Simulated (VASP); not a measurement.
# Results of a VASP single-point calculation on GaP (strained wurtzite)

POSCAR

```
Ga P
 1.0000000000000000
     3.8421141783299215    0.0000000000288675    0.0000000000000000
    -1.9210570891899608    3.3273684826596535    0.0000000000000000
     0.0000000000000000    0.0000000000000000    6.2102473512999996
 Ga  P
   2   2
Cartesian
 -0.0000000000166667  2.2182456551160579 -0.0048317453638545
  1.9210570891566270  1.1091228275724625  3.1002919302861454
 -0.0000000000166667  2.2182456551160579  2.3336745021013545
  1.9210570891566270  1.1091228275724625  5.4387981777513543
```

```json
{
 "gap between bands v and c": "1.23 eV",
 "least direct gap": "1.23 eV",
 "largest force": "0.01 eV/Å"
}
```

Band v is the last that the valence electrons fill when counted band by band, and c is the next. Levels in eV from the top of v:

| point | v−1 | v | c | c+1 |
| --- | --- | --- | --- | --- |
| Γ | 0.00 | 0.00 | 1.23 | 2.10 |
| M | -2.49 | -1.20 | 1.43 | 3.00 |
| K | -3.17 | -2.86 | 2.26 | 5.16 |
| A | -0.76 | -0.76 | 2.07 | 2.07 |
| L | -2.10 | -2.10 | 1.78 | 1.78 |
| H | -1.66 | -1.66 | 2.65 | 2.65 |

Problem. Which of these levels of theory gave these results?
A. PBE0
B. PBE with spin–orbit coupling
C. PBE
D. LDA
E. r²SCAN
F. PBEsol
G. HSE06

Solution. C.

The INCAR was:

```
PREC = Accurate
LCHARG = .TRUE.
NSW = 0
NBANDS = 26
ISMEAR = -1
LELF = .TRUE.
LWAVE = .FALSE.
GGA = PE
NELM = 120
SIGMA = 0.02
LREAL = .FALSE.
ENCUT = 520
IBRION = -1
LASPH = .TRUE.
ISIF = 2
EDIFF = 1E-7
```

Timing: the PBE single point behind this (4 atoms in its input) took 2 min of wall time on one MPI rank of Intel Xeon Platinum 8488C. Launch command: `mpirun -np 1 vasp_std`. The host was shared with other jobs, which can slow a run.
